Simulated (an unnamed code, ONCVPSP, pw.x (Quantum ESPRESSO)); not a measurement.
What a changed setting does to a pw.x run (fcc Li)

Potential: optimised norm-conserving Vanderbilt (ONCV), ONCVPSP 4.0.1, PBEsol; core none, reference 1s2 2s1; waves: 1s+2s: rc 1.25 bohr, ncon 3, nbas 8, qcut 8.7 1/bohr, 2 projectors; p scattering state at 0.4 Ha: rc 1.30 bohr, ncon 3, nbas 8, qcut 6.8 1/bohr, 2 projectors, debl 1.7 Ha; d scattering state at 0.24 Ha: rc 1.20 bohr, ncon 3, nbas 7, qcut 7.8 1/bohr, 2 projectors, debl 1.9 Ha; local part: polynomial inside 0.95 bohr (lpopt 5, dvloc0 3 Ha); core correction: none.

The reference run (k-mesh 13³, cutoffs 80/320 Ry, Fermi–Dirac 0.01 Ry, mixing_beta 0.4, conv_thr 1e-9, no spin) gives -0.04 GPa at 20.326 Å³/atom, where all-electron LAPW gives -0.05 GPa. This run, with its own iteration cap, changes mixing_beta to 0.002, a wrong or extreme entry chosen on purpose.

```
&control
  calculation='scf', prefix='x', pseudo_dir='./', outdir='./tmp', tstress=.true., disk_io='none'
/
&system
  ibrav=0, nat=1, ntyp=1, ecutwfc=80, ecutrho=320, nbnd=8,
  occupations='smearing', smearing='fd', degauss=0.01
/
&electrons
  conv_thr=1e-09, mixing_beta=0.002, electron_maxstep=70
/
ATOMIC_SPECIES
Li 1.0 Li.UPF
CELL_PARAMETERS angstrom
  0.00000000 2.16607742 2.16607742
  2.16607742 0.00000000 2.16607742
  2.16607742 2.16607742 0.00000000
ATOMIC_POSITIONS crystal
Li 0.0000 0.0000 0.0000
K_POINTS automatic
13 13 13 0 0 0
```

```bash
pw.x < Li.scf.in > Li.scf.out
```

Q: How does the run end?

A: It converges in 10 iterations; the free energy moves by +0.0 meV/atom and the pressure by +0.00 GPa. The result is that of the reference run.

```
Message from routine setup:
     using ibrav=0 with symmetry is DISCOURAGED, use correct ibrav instead
     lattice parameter (alat)  =       5.7888  a.u.
     unit-cell volume          =     137.1666 (a.u.)^3
     number of electrons       =         3.00
     number of Kohn-Sham states=            8
     kinetic-energy cutoff     =      80.0000  Ry
     charge density cutoff     =     320.0000  Ry
     scf convergence threshold =      1.0E-09
     Exchange-correlation= PBESOL
     number of k points=    84  Fermi-Dirac smearing, width (Ry)=  0.0100
     iteration #  1     ecut=    80.00 Ry     beta= 0.00
     total energy              =     -14.36861569 Ry
     estimated scf accuracy    <       0.00033050 Ry
     iteration #  2     ecut=    80.00 Ry     beta= 0.00
     total energy              =     -14.36844032 Ry
     estimated scf accuracy    <       0.00032913 Ry
     iteration #  3     ecut=    80.00 Ry     beta= 0.00
     total energy              =     -14.36845751 Ry
     estimated scf accuracy    <       0.00000667 Ry
     iteration #  4     ecut=    80.00 Ry     beta= 0.00
     total energy              =     -14.36845793 Ry
     estimated scf accuracy    <       0.00000302 Ry
     iteration #  5     ecut=    80.00 Ry     beta= 0.00
     total energy              =     -14.36845729 Ry
     estimated scf accuracy    <       0.00000267 Ry
     iteration #  6     ecut=    80.00 Ry     beta= 0.00
     total energy              =     -14.36845738 Ry
     estimated scf accuracy    <       0.00000003 Ry
     iteration #  7     ecut=    80.00 Ry     beta= 0.00
     total energy              =     -14.36845738 Ry
     estimated scf accuracy    <          2.6E-09 Ry
     iteration #  8     ecut=    80.00 Ry     beta= 0.00
     total energy              =     -14.36845738 Ry
     estimated scf accuracy    <          2.4E-09 Ry
     iteration #  9     ecut=    80.00 Ry     beta= 0.00
     total energy              =     -14.36845738 Ry
     estimated scf accuracy    <          2.9E-09 Ry
     iteration # 10     ecut=    80.00 Ry     beta= 0.00
     the Fermi energy is     0.9342 ev
!    total energy              =     -14.36845738 Ry
     estimated scf accuracy    <          9.6E-11 Ry
     smearing contrib. (-TS)   =      -0.00228589 Ry
     The total energy is F=E-TS. E is the sum of the following terms:
     one-electron contribution =      -9.69789018 Ry
     hartree contribution      =       3.64333452 Ry
     xc contribution           =      -3.27120488 Ry
     ewald contribution        =      -5.04041096 Ry
     convergence has been achieved in  10 iterations
          total   stress  (Ry/bohr**3)                   (kbar)     P=       -0.46
     Message from routine punch:
     Nothing written, as per user request (disk_io='none')
```

The run took about 16 s on one core of a shared server CPU.

Quantum ESPRESSO was version 7.5.
